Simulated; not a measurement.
**Cd₄Se₃S and its competing phases**

Theory: DFT PBE, scalar-relativistic, plane waves, PAW. All cells share a 420 eV cutoff and Γ-centred k meshes spaced at most about 0.3 Å⁻¹ (2π included). No spin polarisation.

Formation energies are uncorrected and refer to the elements' standard structures at the same level.

Temperature and zero-point effects are left out. The reference forms of S and Se are held partly by dispersion forces, which this level lacks.

The competitors are the elements and 6 reference phases of this chemical system (from databases or known types: Cd2S, Cd2SeS, CdS, CdS2, CdSe, CdSe2), relaxed at the same level; other known phases may be missing.

The candidate was reached from: Se and S ordered on zinc blende sites.

```
Cd Se S
1.0
     4.33651    0.00000    0.00000
     0.00000    4.33651    0.00000
     0.00000    0.00000   12.23262
Cd Se S
4 3 1
Direct
  0.50000 0.00000 0.88435
  0.00000 0.50000 0.11565
  0.50000 0.00000 0.37166
  0.00000 0.50000 0.62834
  0.50000 0.50000 0.24357
  0.00000 0.00000 0.50000
  0.50000 0.50000 0.75643
  0.00000 0.00000 0.00000
```

Problem. Where does it stand against these competitors?

Solution. Too close to call. Its formation energy is -0.635 eV/atom. The lowest competing mixture at this composition is this:

```json
{"phase": "CdS", "space group": "P6_3mc (No. 186)", "source": "COD", "share of atoms": "0.2500", "ΔE_f (eV/atom)": "-0.660"}
{"phase": "CdSe", "space group": "F-43m (No. 216)", "source": "Materials Project", "share of atoms": "0.7500", "ΔE_f (eV/atom)": "-0.633"}
```

The mixture lies at -0.640 eV/atom, and the candidate lies level with it within the noise. The candidate matches no cell in the subsets of the Crystallography Open Database and the Materials Project at hand.
